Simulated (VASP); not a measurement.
# CaO: self-consistent run

CaO, Cm (no. 8), 8 atoms in the cell. PBEsol; PAW potentials Ca_sv, O (PBE set).

The cell is changed on purpose: last atom moved by 0.04 Å along z, cell strained by +1.5% along z.

What the run is for: energy.

## Input

INCAR:
```
SYSTEM = CaO
ADDGRID = .False.
ALGO = Normal
EDIFF = 1E-8
EFERMI = MIDGAP
ENCUT = 840
GGA = PS
GGA_COMPAT = .False.
ISIF = 2
ISMEAR = 0
KPAR = 8
LASPH = .True.
LCHARG = .False.
LREAL = .False.
LWAVE = .False.
NBANDS = 64
NELM = 120
PREC = Accurate
SIGMA = 0.03
```

KPOINTS:
```
Automatic mesh
0
Gamma
  10 10 2
  0 0 0
```

POSCAR:
```
CaO
1.0
    2.3550650000     -2.3592240000      0.0000000000
    2.3550650000      2.3592240000      0.0000000000
    0.0000000000      0.0000000000     17.0002228200
Ca O
4 4
Direct
    0.5672080000      0.4327920000      0.3215120000
    0.4327920000      0.5672080000      0.6784880000
    0.9327920000      0.0672080000      0.8215120000
    0.0672080000      0.9327920000      0.1784880000
    0.5670080000      0.4329920000      0.1803640000
    0.4329920000      0.5670080000      0.8196360000
    0.9329920000      0.0670080000      0.6803640000
    0.0670080000      0.9329920000      0.3220242000
```

Commands:
```
cat potpaw_PBE.64/Ca_sv/POTCAR potpaw_PBE.64/O/POTCAR > POTCAR
mpirun -np 8 vasp_std > vasp.out
```

## Result

- Pressure (GPa): -2.81
- Gap on the mesh (eV): 2.163
- Fermi level (eV): 0.918

Levels at the zone centre (eV from the valence top there):

| 1 | 2 | 3 |
|---|---|---|
| -0.005 | 0.000 | 2.163 |

The largest force is 0.467 eV/A.

VASP 6.6.1 took 295 s on 8 cores (Intel Xeon Platinum 8375C @ 2.90GHz (Ice Lake)), a shared host.
